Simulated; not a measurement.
Relaxed sheet of Ge (a trial structure of the honeycomb type):

```
Ge
1.0
     4.02238    0.00000    0.00000
    -2.01119    3.48348    0.00000
     0.00000    0.00000   28.00000
Ge
2
Direct
  0.33333 0.66667 0.51221
  0.66667 0.33333 0.48779
```

Level of theory: DFT PBE+D3(BJ), scalar-relativistic, plane waves, PAW. Cutoff 420 eV; k points 12×12×1 on the computed 2-atom cell (Γ-centred); Gaussian smearing, width 0.10 eV; no spin polarisation. No periodic images along c.

Atoms relax at each strain; stress is positive in compression. Unstrained: gap none (metal or semimetal), thickness 0.684 Å.

(1) How does it respond to biaxial strain of -4, -2, +2, +4, +7 %?

## Answers

(1)
```
strain (%)  ΔE (meV/cell)  σxx (N/m)  σyy (N/m) gap thickness (Å)
        -4           99.1       2.98       2.98  none (metal or semimetal)          0.773
        -2           23.5       1.43       1.43  none (metal or semimetal)          0.717
        +2           22.5      -1.20      -1.20  none (metal or semimetal)          0.660
        +4           80.2      -2.02      -2.02  none (metal or semimetal)          0.632
        +7          222.7      -3.04      -3.04  none (metal or semimetal)          0.623
```

Wall times with 2 atoms in the input, where recorded: PBE+D3(BJ) relaxation (5 runs), 25 to 41 s each on one thread (processor not recorded); PBE+D3(BJ) cell relaxation, 2.1 min on one thread of Intel Xeon at 2.5 GHz (Skylake/Cascade Lake). The times give a sense of scale, and aren't a controlled comparison. Some hosts were shared, and the program was a development build.
